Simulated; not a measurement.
The calculation used DFT PBE, scalar-relativistic, plane waves, PAW. All cells share a 420 eV cutoff and Γ-centred k meshes spaced at most about 0.3 Å⁻¹ (about 0.25 or finer for metals, 2π included). No spin polarisation.

Formation energies are uncorrected and refer to the elements' standard structures at the same level (O₂ as a molecule).

These are static total energies at zero pressure. Larger cells and other orderings weren't all tried, so the list isn't exhaustive. These runs have no spin–orbit coupling, which can matter for Ta. The cell is a metal run without spin; a magnetic state may lie lower.

A search for Sc2Ta3O gave 4 distinct relaxed structures. Coordination counts Sc or Ta atoms around O (for each partner element, those within 1.25 times its shortest distance or 1.15 times the sum of covalent radii, where it is the nearest in units of that sum or under 1.3; a plus sign parts groups by distance over the sum of covalent radii). Cells relaxed within their symmetry can be saddle points.

**Question.** What is the best candidate for Sc2Ta3O?

**Answer.** The one with space group P-4m2 (No. 115), reached from: Hf2GaSb3 type (P-4m2). It has a = 2.982 Å, c = 12.368 Å, 18.3 Å³/atom, no gap on the mesh. Sc has 4 Sc at 2.98 Å, 4 Ta at 3.03 Å, 2 O at 3.25 Å and 2 Ta at 3.25 Å; around Ta on a site of symmetry 2mm lie 8 Ta at 2.98–3.08 Å and 4 Sc at 3.03 Å; Ta on a site of symmetry -4m2 has 4 O at 2.11 Å, 4 Ta at 2.98 Å and 4 Sc at 3.25 Å; O is surrounded by 4 Ta at 2.11 Å, 4 O at 2.98 Å and 4 Sc at 3.25 Å. Its energy over the elements is −0.26 eV/atom. Whether it is stable depends on the other phases of the system, which aren't compared here. An observed structure of this formula, if there is one, may be missing.

```
Sc Ta O
1.0
     2.98234    0.00000    0.00000
     0.00000    2.98234    0.00000
     0.00000    0.00000   12.36756
Sc Ta O
2 3 1
Direct
  0.50000 0.00000 0.76667
  0.00000 0.50000 0.23333
  0.50000 0.00000 0.40931
  0.00000 0.50000 0.59069
  0.00000 0.00000 0.00000
  0.50000 0.50000 0.00000
```

**Question.** How much higher is the R-3m structure with 17.0 Å³/atom and coordination O 6 (reached from: Nd2Al3Ga type (R-3m))?

**Answer.** 290 meV/atom. It has no gap on its mesh.

**Question.** How much higher is the I4/mmm structure with 18.8 Å³/atom and coordination O 2+4 (reached from: random cell)?

**Answer.** 0.55 eV/atom. It has no gap on its mesh.
